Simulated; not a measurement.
**W2O: competing structures**

All numbers below come from DFT PBE, scalar-relativistic, plane waves, PAW. All cells share a 420 eV cutoff and Γ-centred k meshes spaced at most about 0.3 Å⁻¹ (about 0.25 or finer for metals, 2π included). No spin polarisation.

Formation energies are uncorrected and refer to the elements' standard structures at the same level (O₂ as a molecule).

All energies are static (0 K, no zero-point motion). The comparison covers the computed candidates alone. No dispersion correction is applied, so the spacing and binding between layers, chains or molecules are poorly described (P3m1), and this can change margins and order among such cells. These runs have no spin–orbit coupling, which can matter for W. A magnetic state wasn't ruled out in cells without spin, among them P3m1, P6_3/mmc, R-3m, I4/mmm, I4/mcm and others.

Invented guesses were relaxed alike, and ends that match in structure were merged. ΔE counts from the first row. Coordination counts O atoms around W (those within 1.25 times the shortest such distance or 1.15 times the sum of covalent radii; the shortest distance is added where it is long for a bond; a slash parts the counts of unlike sites). The ends were matched against large subsets of the Crystallography Open Database and the Materials Project, so a missing match doesn't prove that a structure is unreported.

```
#                                reached from                     type and space group  atoms  Å³/atom                     coordination  ΔE (meV/atom)  gap on mesh (eV)  in databases
1                                 random cell                           P3m1 (No. 156)      6     15.1  W 1 from 3.7 Å/3/3+3 from 4.0 Å              0              0.00      no match
2                         WS2 type (P6_3/mmc)  anti-2H molybdenite, P6_3/mmc (No. 194)      6     12.7                              W 3            242              0.00      no match
3  anti-NiO2 type (C2/m), changed on relaxing    anti-cadmium chloride, R-3m (No. 166)      3     12.9                              W 3            322              0.00      no match
4                                 random cell                         I4/mmm (No. 139)      3     17.4                              W 1            344              0.00      no match
5                         Th2Ag type (I4/mcm)                         I4/mcm (No. 140)      6     12.6                              W 4            911              0.00      no match
6                 anti-rutile type (P4_2/mnm)          anti-rutile, P4_2/mnm (No. 136)      6     13.1                              W 3            929              0.00      no match
7                          AlB2 type (P6/mmm)                         P6/mmm (No. 191)      3     14.9                   W 6 from 2.9 Å           1917              0.00      no match
```

The lowest: Space group P3m1 (No. 156), trigonal, a = 2.820 Å, c = 13.185 Å. W on its first site is surrounded by 3 O at 2.05 Å and 9 W at 2.82–2.95 Å; around W on its second site lie 12 W at 2.82–2.96 Å; W on its third site has 3 O at 2.04 Å and 9 W at 2.82–2.92 Å; around W on its fourth site lie 12 W at 2.82–2.96 Å; around O on its first site lie 3 W at 2.05 Å; 1 more site not described. Its energy over the elements is −0.65 eV/atom. Whether it is stable depends on the other phases of the system, which aren't compared here. An observed structure of this formula, if there is one, may be missing.

```cif
data_structure
_symmetry_space_group_name_H-M 'P3m1'
_symmetry_Int_Tables_number 156
_cell_length_a 2.8197
_cell_length_b 2.8197
_cell_length_c 13.1850
_cell_angle_alpha 90.000
_cell_angle_beta 90.000
_cell_angle_gamma 120.000
_cell_volume 90.78
loop_
_atom_site_label
_atom_site_type_symbol
_atom_site_symmetry_multiplicity
_atom_site_Wyckoff_symbol
_atom_site_fract_x
_atom_site_fract_y
_atom_site_fract_z
_atom_site_occupancy
W1 W 1 c 0.66667 0.33333 0.64688 1
W2 W 1 a 0.00000 0.00000 0.45998 1
W3 W 1 a 0.00000 0.00000 0.08939 1
W4 W 1 c 0.66667 0.33333 0.27286 1
O1 O 1 a 0.00000 0.00000 0.74095 1
O2 O 1 b 0.33333 0.66667 0.99654 1
```

The second: Space group P6_3/mmc (No. 194), hexagonal, a = 2.933 Å, c = 10.217 Å. W is surrounded by 3 O at 2.28 Å, 3 W at 2.66 Å and 7 W at 2.93–3.05 Å; O is surrounded by 6 W at 2.28 Å. Counting O atoms around W, the first has W 1 from 3.7 Å/3/3+3 from 4.0 Å and the second has W 3. Cells relaxed within their symmetry can be saddle points.

```
W O
1.0
     2.93324    0.00000    0.00000
    -1.46662    2.54026    0.00000
     0.00000    0.00000   10.21667
W O
4 2
Cartesian
  0.0000 1.6935 6.1370
  1.4666 0.8468 1.0287
  0.0000 1.6935 9.1880
  1.4666 0.8468 4.0797
  0.0000 1.6935 2.5542
  1.4666 0.8468 7.6625
```

Some types were kept out of the candidates beforehand, so the set may lack a known form.
